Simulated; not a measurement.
## Sc₃InC: from a trial structure to a relaxed crystal

These are results of an electronic-structure code, DFT PBE, scalar-relativistic, plane waves, PAW, not measurements.

Sc₃InC was placed on the tetragonal perovskite structure type (P4mm, No. 99), with In in place of Ba, C in place of Ti, Sc in place of O, at a guessed volume.

The final relaxation ran on this input, with the default PAW datasets:

```yaml
crystal:
  lattice:
    - [4.5525157075, 0.0, 0.0]
    - [0.0, 4.5525157075, 0.0]
    - [0.0, 0.0, 4.5525157075]
  atoms:
    - { symbol: Sc, position: [0.5, 0.5, 0.0] }
    - { symbol: Sc, position: [0.0, 0.5, 0.5] }
    - { symbol: Sc, position: [0.5, 0.0, 0.5] }
    - { symbol: In, position: [0.0, 0.0, 0.0] }
    - { symbol: C, position: [0.5, 0.5, 0.5] }
basis:
  ecutwfc: 420
kpoints:
  mp_grid: { grid: [8, 8, 8] }
hamiltonian:
  xc: pbe
scf:
  occupations: { method: gaussian, width: 0.1 }
output:
  forces: true
  stress: true
  eigenvalues: true
relax:
  adjacent_minimum: "off"
  f_tol: 0.01
  max_steps: 80
  cell: { stress_tol: 0.05 }
```

Launched as:

```bash
dft run input.yaml --threads 1 --pin off --max-ram 2560MiB --backend cpu --events-out ev --progress --plain --runs-dir out
```

The run took 10 s on 1 thread of Arm Neoverse V2, on a shared host, peak memory 0.4 GiB.

End of the output:

```
SCF converged after 7 iterations
Free energy (F): -12259.622340 eV
Harris-Foulkes:  -12259.622340 eV  (|F-HF|=1.82e-12)
Internal energy: -12259.619694 eV  (E = F + TS)
E sigma→0 (E₀):  -12259.621017 eV
Entropy (-TS):   -0.002645 eV (-0.529 meV/atom)
Fermi energy:    10.684935 eV
--- Per-component energies (eV) ---
  E_band       = -444.350814
  E_kinetic    = 1117.056965
  E_local      = -3458.647846  (includes V_loc(G=0)·N_el)
  E_nonlocal   = 637.107659
  E_hartree    = 1232.947144
  E_xc         = -579.720554
  E_vxc        = -550.932050  (∫ρ·V_xc dr)
  E_paw        = -7118.149488  (= ΣΔE_a)
  E_vpaw       = -654.829880  (= ΣTr[D̂ρ^β])
  E_aug_tail   = 0.000063  (compensation charges beyond the density's cutoff)
  E_ewald      = -4090.213637
  E_smearing   = -0.002645  (= −TS)
  E_closure    = 0.000000  (closes the sum)
  Σ components = -12259.622340   (vs F -12259.622340, Δ=0.00e0)
--- Forces (eV/Å), atoms counted from 1 ---
  atom   1  Sc     0.00000000     0.00000000     0.00000000
  atom   2  Sc     0.00000000     0.00000000     0.00000000
  atom   3  Sc     0.00000000     0.00000000     0.00000000
  atom   4  In     0.00000000     0.00000000     0.00000000
  atom   5  C      0.00000000     0.00000000     0.00000000
  max |Σ_I F_I| component: 1.52e-28 eV/Å
--- Stress (GPa, compression-positive) ---
        0.025930       0.000000       0.000000
        0.000000       0.025930       0.000000
        0.000000       0.000000       0.025930
  P = ⅓ Tr σ = 0.0259 GPa (0.259 kbar)
--- Relaxed structure (1 steps of the walk, 1 accepted, 1 SCFs on fresh bases) ---
  F+E_penalty+E_count = -12259.62233970 eV   max|allowed force component| = 3.308e-29 eV/Å   (the final SCF, on the basis selected at the relaxed cell)
  cell:  # Å, volume = 94.3527 Å³
    - [4.552516, 0.0, 0.0]
    - [0.0, 4.552516, 0.0]
    - [0.0, 0.0, 4.552516]
  atoms:
    - { symbol: Sc, position: [0.5, 0.5, 0.0] }
    - { symbol: Sc, position: [0.0, 0.5, 0.5] }
    - { symbol: Sc, position: [0.5, 0.0, 0.5] }
    - { symbol: In, position: [0.0, 0.0, 0.0] }
    - { symbol: C, position: [0.5, 0.5, 0.5] }
```

Absolute energies hang on the potentials; compare differences alone.

The result has space group Pm-3m (No. 221). Around Sc lie 2 C at 2.28 Å; around In lie 12 Sc at 3.22 Å; C is coordinated by 6 Sc at 2.28 Å.

Against the elements it lies at -0.68 eV/atom. Energies over the elements count from the elements' standard structures at the same level, with no empirical corrections.

For metals, differences of a few meV/atom aren't resolved.

A structure relaxed within its symmetry needn't be a true minimum.